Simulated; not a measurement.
These are results of DFT PBE, scalar-relativistic, plane waves, PAW, not measurements. All cells share a 420 eV cutoff and Γ-centred k meshes spaced at most about 0.3 Å⁻¹ (about 0.25 or finer for metals, 2π included). Spin is collinear in cells that carry moments; the others ran without spin or lost their moments.

Each guess is relaxed in cell and atoms at zero pressure, on a coarse mesh first where it starts far from rest and then on a converged one. The steps can't lower the symmetry of the start, but it can rise. Energies are static (0 K, no zero-point motion).

Two unrelaxed guesses for BeZn4O:

A.

```yaml
crystal:
  lattice:
    - [3.26404, 0.00000, 0.00000]
    - [-1.63202, 2.82675, 0.00000]
    - [0.00000, 0.00000, 6.95324]
  atoms:
    - { symbol: Be, position: [0.00000, 0.00000, 0.00000] }
    - { symbol: Zn, position: [0.33333, 0.66667, 0.74314] }
    - { symbol: Zn, position: [0.33333, 0.66667, 0.25686] }
    - { symbol: Zn, position: [0.66667, 0.33333, 0.74314] }
    - { symbol: Zn, position: [0.66667, 0.33333, 0.25686] }
    - { symbol: O, position: [0.00000, 0.00000, 0.50000] }
```

B.

```yaml
crystal:
  lattice:
    - [3.95344, 0.00000, 0.00000]
    - [0.00000, 3.95344, 0.00000]
    - [0.00000, 0.00000, 5.45995]
  atoms:
    - { symbol: Be, position: [0.50000, 0.50000, 0.00000] }
    - { symbol: Zn, position: [0.00000, 0.50000, 0.70093] }
    - { symbol: Zn, position: [0.50000, 0.00000, 0.29907] }
    - { symbol: Zn, position: [0.00000, 0.50000, 0.29907] }
    - { symbol: Zn, position: [0.50000, 0.00000, 0.70093] }
    - { symbol: O, position: [0.00000, 0.00000, 0.00000] }
```

Question: Which guess leads to the lower structure, and by how much?

Answer: B ends lower, by 237 meV/atom. A: P6/mmm at 10.7 Å³/atom → P6/mmm at 13.7 Å³/atom; B: P4/mmm at 14.2 Å³/atom → P4/mmm at 13.8 Å³/atom. Counting Be or Zn atoms around O (for each partner element, those within 1.25 times its shortest distance or 1.15 times the sum of covalent radii, where it is the nearest in units of that sum or under 1.3; the shortest distance is added where it is long for a bond), the end of A has O 2 from 2.4 Å and the end of B has O 8 from 2.5 Å. End of A. Conventional cell: a = 4.485 Å, c = 4.731 Å. Be has 2 O at 2.37 Å and 12 Zn at 2.84 Å; Zn has 2 Zn at 2.36–2.38 Å, 3 Zn at 2.59 Å, 3 Be at 2.84 Å and 3 O at 2.85 Å; O is surrounded by 2 Be at 2.37 Å and 12 Zn at 2.85 Å (long contacts). End of B. Conventional cell: a = 3.842 Å, c = 5.594 Å. Be has 8 Zn at 2.46 Å and 4 O at 2.72 Å; Zn has 2 Be at 2.46 Å, 2 O at 2.46 Å, 1 Zn at 2.52 Å, 4 Zn at 2.72 Å and 1 Zn at 3.08 Å; around O lie 8 Zn at 2.46 Å and 4 Be at 2.72 Å.

Ends held by symmetry can be saddle points. Neither end is the lowest form computed: that has space group P4/mmm (No. 123) and lies 223 meV/atom below the better end. Even the lowest of the cells shown lies +0.14 eV/atom against the elements. The magnetic state reached may not be the lowest. Some candidate types were left out of the draw beforehand, so a known form may be missing.
